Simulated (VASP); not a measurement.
PtRh:

```xyz
2
Lattice="0.0000 2.5833 2.5833 2.5833 0.0000 2.5833 2.5833 2.5833 0.0000" Properties=species:S:1:pos:R:3 pbc="T T T"
Rh    2.5833    2.5833    2.5833
Pt    0.0000    0.0000    0.0000
```

The cell was built by a generator and needn't be a form met in nature.

| Item | Value |
| --- | --- |
| Program | VASP 6.6.1 |
| Task | relaxation of cell and atoms |
| Functional | RPBE |
| Potentials or basis | VASP PAW PBE potentials, release 64 (Rh_pv, Pt) |
| Cutoff | 600 eV |
| k mesh | 9 × 9 × 9 |
| Occupations | fermi-dirac, width 0.05 eV |
| Spin | no spin polarisation |

At the start: pressure 3.7 GPa; volume 17.24 Å³/atom.

Task: How do energy, volume and symmetry change on relaxing?

Result: Over 3 steps the energy falls by 4.1 meV/atom and the volume is 17.60 Å³/atom (+2.1 %); space group Fm-3m (No. 225, to 0.05 Å).

Step by step:
```
step  energy change (eV)  largest force (eV/Å)  pressure (GPa)  volume (Å³)
   1              0.0000                0.0000            3.72        34.48
   2              0.0158                0.0000           -5.58        36.52
   3             -0.0082                0.0000           -0.03        35.21
```

Final structure:
```cif
data_structure
_symmetry_space_group_name_H-M 'P 1'
_symmetry_Int_Tables_number 1
_cell_length_a 3.6789
_cell_length_b 3.6789
_cell_length_c 3.6789
_cell_angle_alpha 60.000
_cell_angle_beta 60.000
_cell_angle_gamma 60.000
_cell_volume 35.21
loop_
_atom_site_label
_atom_site_type_symbol
_atom_site_fract_x
_atom_site_fract_y
_atom_site_fract_z
_atom_site_occupancy
Rh1 Rh 0.50000 0.50000 0.50000 1
Pt1 Pt 0.00000 0.00000 0.00000 1
```

Caveat: the PAW data sets were made with another functional, which shifts forces and pressure a little.

Timing: the RPBE cell relaxation behind this (2 atoms in its input) took 64 s of wall time on one MPI rank of Intel Xeon 6975P-C (Granite Rapids). Command: `mpirun -np 1 vasp_std > vasp.out`. The host was shared, so the time is rough.
